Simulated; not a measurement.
A generator proposed this cell of Tl2Te.

```yaml
crystal:
  lattice:
    - [4.33077, 0.00000, 0.00000]
    - [-2.16539, 3.75056, 0.00000]
    - [0.00000, 0.00000, 7.83771]
  atoms:
    - { symbol: Tl, position: [0.00000, 0.00000, 0.19898] }
    - { symbol: Tl, position: [0.00000, 0.00000, 0.80102] }
    - { symbol: Te, position: [0.00000, 0.00000, 0.50000] }
```

All numbers below come from DFT PBE, scalar-relativistic, plane waves, PAW. Plane waves to 420 eV, a k mesh through Γ of 6×6×2 on the computed 3-atom cell and Gaussian smearing (0.10 eV); no spin polarisation.

The zero of energy is the elements' standard structures at the same level; no fitted shifts are applied.

Task: How far from equilibrium is it?

Result: The pressure is 11.1 GPa (the mean over three directions, positive in compression), the largest force is 6.67 eV/Å, and the energy is +1.09 eV/atom against the elements. The shortest distance is 2.36 Å.

Task: Is it a good guess?

Result: A poor one: relaxing gains about 1.0 eV/atom (the start's value is from the coarse mesh, so the gain is rough) in 28 ionic steps and ends at +0.06 eV/atom on the finer mesh. The symmetry stays P6/mmm (No. 191). The volume per atom shrinks by 22.6 %, from 42.4 to 32.8 Å³. The shortest distance goes from 2.36 Å (Tl–Te) to 3.26 Å (Tl–Te). The ratio c/a of the conventional cell changes by a factor of 1.61. Conventional cell: a = 3.390 Å, c = 9.903 Å. Tl is surrounded by 1 Te at 3.26 Å and 7 Tl at 3.38–3.39 Å; Te is surrounded by 2 Tl at 3.26 Å and 6 Te at 3.39 Å.

The last run used an 18×18×6 mesh (in the run's order of axes) for its 3-atom cell and Gaussian smearing of 0.10 eV. These runs have no spin–orbit coupling, which can matter for Te and Tl. The reference form of Te is held partly by dispersion forces, which this level lacks. The relaxation can't lower the symmetry of the start, and the grade says only how near the guess is to its own end. Symmetry constrained the relaxation, so the result can be a saddle point.

Wall-clock times with 3 atoms in the input, where recorded: PBE single point, 2.6 s; PBE cell relaxation (3 runs), 18 s to 3.5 min each. They ran on one thread of Intel Xeon Platinum 8488C (Sapphire Rapids). Launch command: `dft run input.yaml --threads 1 --pin off --max-ram 2048MiB --backend cpu --events-out ev --progress --plain --runs-dir out`. The times give a sense of scale, and aren't a controlled comparison. The hosts were shared with other jobs. The program was a development build.
